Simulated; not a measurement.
Method: DFT PBE, scalar-relativistic, plane waves, PAW. Plane waves to 420 eV, a 6×6×6 mesh through Γ for the 5-atom cell and 0.02 eV Gaussian smearing; no spin polarisation.

The zero of energy is the elements' standard structures at the same level; no fitted shifts are applied. The references include crystalline Br.

Question: Give a relaxed trial structure of a trigonal semiconductor made of Br, Cs and Ge, with a gap near 1.4 eV, a formation energy near −1.14 eV/atom and about 38 Å³ per atom, in a cell of 5 atoms.

Answer: CsGeBr₃, space group R3m (No. 160). Cs has 12 Br at 4.02–4.22 Å; Ge is surrounded by 3 Br at 2.57 Å and 3 Br at 3.22 Å; Br has 1 Ge at 2.57 Å, 1 Ge at 3.22 Å, 2 Br at 3.83 Å, 4 Cs at 4.02–4.22 Å and 6 Br at 4.14–4.20 Å.

```cif
data_structure
_symmetry_space_group_name_H-M 'P 1'
_symmetry_Int_Tables_number 1
_cell_length_a 5.7662
_cell_length_b 5.7662
_cell_length_c 5.7662
_cell_angle_alpha 88.263
_cell_angle_beta 88.263
_cell_angle_gamma 88.263
_cell_volume 191.46
loop_
_atom_site_label
_atom_site_type_symbol
_atom_site_fract_x
_atom_site_fract_y
_atom_site_fract_z
_atom_site_occupancy
Cs1 Cs 0.00485 0.00485 0.00485 1
Ge1 Ge 0.52800 0.52800 0.52800 1
Br1 Br 0.49676 0.97363 0.49676 1
Br2 Br 0.49676 0.49676 0.97363 1
Br3 Br 0.97363 0.49676 0.49676 1
```

* Volume per atom: 38.29 Å³
* Density: 3.86 g/cm³
* Energy over the elements: −1.140 eV/atom
* Gap on the 6×6×6 mesh of the 5-atom cell: 1.43 eV

It comes from a database structure that was distorted and then relaxed. The answer needn't be unique; the calculation gave this one.

Kohn–Sham gaps at this level usually fall short of measured ones. The reference form of Br is held partly by dispersion forces, which this level lacks. Symmetry constrained the relaxation, so the result can be a saddle point.

Wall-clock times with 5 atoms in the input, where recorded: PBE single point, 5.8 s; PBE cell relaxation (3 runs), 39 s to 2.5 min each. They ran on one thread of Arm Neoverse N1. Launch command: `dft run input.yaml --threads 1 --pin off --max-ram 2560MiB --backend cpu --events-out ev --progress --plain --runs-dir out`. Each time covers all that its run computed. The hosts were shared with other jobs. The program was a development build.
